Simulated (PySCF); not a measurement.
The system is NC2F3, in a box.

```xyz
6
Lattice="12.0000 0.0000 0.0000 0.0000 12.0000 0.0000 0.0000 0.0000 11.0000" Properties=species:S:1:pos:R:3 pbc="T T T"
N     7.1821    4.5511    6.5265
C     6.6461    5.4455    6.0508
C     5.9536    6.6017    5.4358
F     4.8439    6.2003    4.8307
F     6.7415    7.1831    4.5415
F     5.6348    7.4909    6.3666
```

Base run:

- Program: PySCF 2.14.0
- Functional: PBE
- Potentials or basis: def2-svp (all-electron)
- k mesh: 1 × 1 × 1
- Occupations: fixed
- Spin: no spin polarisation

Its results: gap between the frontier levels 7.69 eV.

**Question.** The run is repeated on the same cell with these changes: functional from PBE to TM. What comes out?

**Answer.** Gap between the frontier levels 8.07 eV.

TM gives the wider gap, since meta-GGAs in the generalised Kohn-Sham scheme recover part of the derivative discontinuity.

Caveats: this is a molecule in a periodic box at the Γ point, so its band gap is the HOMO-LUMO gap; the basis of atomic orbitals isn't converged, which shifts pressures, moduli and gaps.

Of two timed runs behind this (inputs of 6 atoms), the shorter took 30 s of wall time and the longer 34 s, on 2 threads of Intel Xeon at 2.5 GHz (Skylake/Cascade Lake). The hosts were shared with other jobs, which can slow a run.
